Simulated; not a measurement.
**Tl3ICl2: competing structures**

The calculation used an electronic-structure code, DFT PBE, scalar-relativistic, plane waves, PAW. Settings: cutoff 420 eV, Γ-centred meshes spaced at most about 0.3 Å⁻¹ (2π included), Gaussian smearing. No spin polarisation.

Energies over the elements count from the elements' standard structures at the same level (Cl₂ as a molecule), with no fitted energy shifts.

These are static total energies at zero pressure. The comparison covers the computed candidates alone. No dispersion correction is applied, so the spacing and binding between layers, chains or molecules are poorly described (P4mm, P-4m2), and this can change margins and order among such cells. Spin–orbit coupling, which can matter for I and Tl, is left out. Kohn–Sham gaps at this level usually fall short of measured ones. The missing spin–orbit coupling can work the other way here. The reference form of I is held partly by dispersion forces, which this level lacks.

Invented guesses were relaxed alike, and ends that match in structure were merged. ΔE counts from the first row. Coordination counts Cl or I atoms around Tl (for each partner element, those within 1.25 times its shortest distance or 1.15 times the sum of covalent radii, where it is the nearest in units of that sum or under 1.3; the shortest distance is added where it is long for a bond; a slash parts the counts of unlike sites).

| # | reached from | type and space group | atoms | Å³/atom | coordination | ΔE (meV/atom) | gap on mesh (eV) |
| --- | --- | --- | --- | --- | --- | --- | --- |
| 1 | random cell | P-3m1 (No. 164) | 6 | 38.0 | Tl 3 from 3.5 Å/6 from 3.3 Å | 0 | 2.28 |
| 2 | random cell | P3m1 (No. 156) | 6 | 37.9 | Tl 3 from 3.5 Å/6 from 3.3 Å | 21 | 2.12 |
| 3 | Dy2CuAg3 type (P4mm) | P4mm (No. 99) | 6 | 42.2 | Tl 4 from 3.4 Å/5 from 2.9 Å/5 from 3.1 Å | 44 | 2.51 |
| 4 | Mg3HgAu2 type (P4/mmm) | P4/mmm (No. 123) | 6 | 32.8 | Tl 4 from 3.6 Å/8 from 3.4 Å | 55 | 1.79 |
| 5 | Ti2CuSb3 type (P-4m2) | P-4m2 (No. 115) | 6 | 39.0 | Tl 4 from 3.4 Å/1+4 from 2.9 Å | 60 | 1.56 |

The lowest: Space group P-3m1 (No. 164), trigonal, a = 4.752 Å, c = 11.663 Å. Tl on a site of symmetry 3m has 3 Cl at 3.28 Å and 3 I at 3.53 Å; around Tl on a site of symmetry -3m lie 6 Cl at 3.29 Å; I is surrounded by 6 Tl at 3.53 Å; around Cl lie 6 Tl at 3.28–3.29 Å. Its energy over the elements is −0.924 eV/atom. A negative formation energy is needed for stability but isn't enough: competing phases decide. An observed structure of this formula, if there is one, may be missing.

```cif
data_structure
_symmetry_space_group_name_H-M 'P-3m1'
_symmetry_Int_Tables_number 164
_cell_length_a 4.7516
_cell_length_b 4.7516
_cell_length_c 11.6628
_cell_angle_alpha 90.000
_cell_angle_beta 90.000
_cell_angle_gamma 120.000
_cell_volume 228.04
loop_
_atom_site_label
_atom_site_type_symbol
_atom_site_symmetry_multiplicity
_atom_site_Wyckoff_symbol
_atom_site_fract_x
_atom_site_fract_y
_atom_site_fract_z
_atom_site_occupancy
Tl1 Tl 2 d 0.33333 0.66667 0.30970 1
Tl2 Tl 1 a 0.00000 0.00000 0.00000 1
I1 I 1 b 0.00000 0.00000 0.50000 1
Cl1 Cl 2 d 0.33333 0.66667 0.84445 1
```

The second: Space group P3m1 (No. 156), trigonal, a = 4.612 Å, c = 12.354 Å. Tl on its first site has 3 Cl at 3.27 Å, 3 I at 3.53 Å and 1 Tl at 3.85 Å; Tl on its second site has 3 Cl at 3.32 Å, 3 I at 3.52 Å and 1 Tl at 3.88 Å; I has 6 Tl at 3.52–3.53 Å; Cl on its first site has 6 Tl at 3.27–3.31 Å; 2 more sites not described. The shortest distance is 3.28 Å (Tl–Cl) in the first and 3.27 Å (Tl–Cl) in the second. Cells relaxed within their symmetry can be saddle points.

```cif
data_structure
_symmetry_space_group_name_H-M 'P3m1'
_symmetry_Int_Tables_number 156
_cell_length_a 4.6124
_cell_length_b 4.6124
_cell_length_c 12.3536
_cell_angle_alpha 90.000
_cell_angle_beta 90.000
_cell_angle_gamma 120.000
_cell_volume 227.61
loop_
_atom_site_label
_atom_site_type_symbol
_atom_site_symmetry_multiplicity
_atom_site_Wyckoff_symbol
_atom_site_fract_x
_atom_site_fract_y
_atom_site_fract_z
_atom_site_occupancy
Tl1 Tl 1 c 0.66667 0.33333 0.28879 1
Tl2 Tl 1 c 0.66667 0.33333 0.66286 1
Tl3 Tl 1 c 0.66667 0.33333 0.97689 1
I1 I 1 b 0.33333 0.66667 0.47672 1
Cl1 Cl 1 a 0.00000 0.00000 0.13552 1
Cl2 Cl 1 b 0.33333 0.66667 0.82272 1
```

Some types were kept out of the candidates beforehand, so the set may lack a known form.
